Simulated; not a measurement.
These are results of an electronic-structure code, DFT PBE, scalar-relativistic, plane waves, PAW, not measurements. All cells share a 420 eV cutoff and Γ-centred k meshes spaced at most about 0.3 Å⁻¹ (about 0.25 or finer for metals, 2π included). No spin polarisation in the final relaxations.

All energies are static (0 K, no zero-point motion).

Two forms of Cd2I3 were relaxed alike.

A.

```xyz
5
Lattice="5.1214 0.0000 0.0000 -2.5607 4.4353 0.0000 0.0000 0.0000 9.5605" Properties=species:S:1:pos:R:3 pbc="T T T"
Cd    0.0000    2.9568    0.0000
Cd    0.0000    0.0000    4.7802
I     0.0000    2.9568    4.7802
I     0.0000    0.0000    1.8497
I     0.0000    0.0000    7.7108
```

B.

```xyz
5
Lattice="4.4408 0.0000 0.0000 -2.2204 3.8458 0.0000 0.0000 0.0000 11.2857" Properties=species:S:1:pos:R:3 pbc="T T T"
Cd    0.0000    2.5639    1.9752
Cd    2.2204    1.2819    9.3104
I     0.0000    2.5639    7.6953
I     2.2204    1.2819    3.5903
I     0.0000    0.0000    0.0000
```

Question: Which is lower in energy, and by how much?

Answer: B is lower, by 128 meV/atom. A has space group P-6m2 (No. 187), 43.4 Å³/atom and no gap on its mesh; B has space group P-3m1 (No. 164), 38.5 Å³/atom and no gap. Counting I atoms around Cd (those within 1.25 times the shortest such distance or 1.15 times the sum of covalent radii; the shortest distance is added where it is long for a bond; a slash parts the counts of unlike sites), A has Cd 5/6 from 3.5 Å and B has Cd 6. In A, Cd on its first site is surrounded by 6 I at 3.49 Å; around Cd on its second site lie 5 I at 2.93–2.96 Å; around I on a site of symmetry -6m2 lie 3 Cd at 2.96 Å; 1 more site not described. In B, Cd is surrounded by 3 I at 3.03 Å and 3 I at 3.24 Å; around I on a site of symmetry 3m lie 3 Cd at 3.03 Å; I on a site of symmetry -3m is surrounded by 6 Cd at 3.24 Å. Both come from invented guesses.

No dispersion correction is applied, so the spacing and binding between layers, chains or molecules are poorly described (P-3m1), and this can change margins and order among such cells. These runs have no spin–orbit coupling, which can matter for I. In P-6m2, P-3m1 an odd number of electrons in the primitive cell allows no gap without spin; a larger cell or a magnetic state could open one. A magnetic state wasn't ruled out in cells without spin, among them P-6m2. Cells relaxed within their symmetry can be saddle points.

Run times: of two of the runs behind this (PBE cell relaxation; inputs of 5 atoms), the shorter took 2 min of wall time and the longer 2.6 min, on one thread of AMD EPYC 9R14 (Zen 4). Launch command: `dft run input.yaml --threads 1 --pin off --max-ram 2560MiB --backend cpu --events-out ev --progress --plain --runs-dir out`. The hosts were shared, and the program was a development build.
